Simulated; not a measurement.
Al2HgRuS3, a cell with a point defect

```
CELL_PARAMETERS angstrom
-0.04071 5.31396 0.13690
5.56480 -0.04071 -0.03145
2.79145 2.50866 -5.00468
ATOMIC_POSITIONS crystal
Al 0.50077 0.50987 0.99495
Hg 0.99265 0.99567 0.99745
Al 0.74949 0.24030 0.48551
Ru 0.39689 0.41587 0.73359
S 0.57946 0.11535 0.28509
S 0.87523 0.85781 0.72148
S 0.15198 0.59715 0.27671
```

The numbers come from plane-wave PAW DFT: PBE, no spin polarisation, 420 eV, 4×4×4 Γ-centred k points, fermi-dirac occupations (width 0.1 eV). Nothing was relaxed.

**Stress.** The pressure is 7.8 GPa (compression positive), so with the atoms held at these fractions the cell would first expand; the forces are large, so a full relaxation may end otherwise. The principal stresses 3.4, 4.5, 15.5 GPa differ, so its shape would change too.
**Electronic structure.** It is a metal on this mesh, though the bands barely overlap, with about 9.6 states/eV a cell as the mean within 0.25 eV of the Fermi level, mostly Ru d (68 %) and S p (15 %).
**Forces.** The largest is on Ru4: 3.74 eV/Å, components (-0.93, -1.73, 3.18). It makes 156° with the line to a nearest neighbour, Al1 at 2.17 Å, pointing away from it.
**Formation energy.** 0.15 eV an atom against the elements' usual phases (free molecules for gases, crystals otherwise, with no correction for O₂ or N₂), so at this geometry it isn't bound against them. Relaxing would lower it.

Origin: a cell with a point defect, so it need not be a known compound. Caveats: many states at the Fermi level without spin polarisation, so a magnetic state may lie lower; the k mesh is coarse if the cell is a metal; atoms or cell far from equilibrium.

The run behind this (7 atoms in its input) took 28 s of wall time on 2 threads (processor not recorded). The program was a development build.
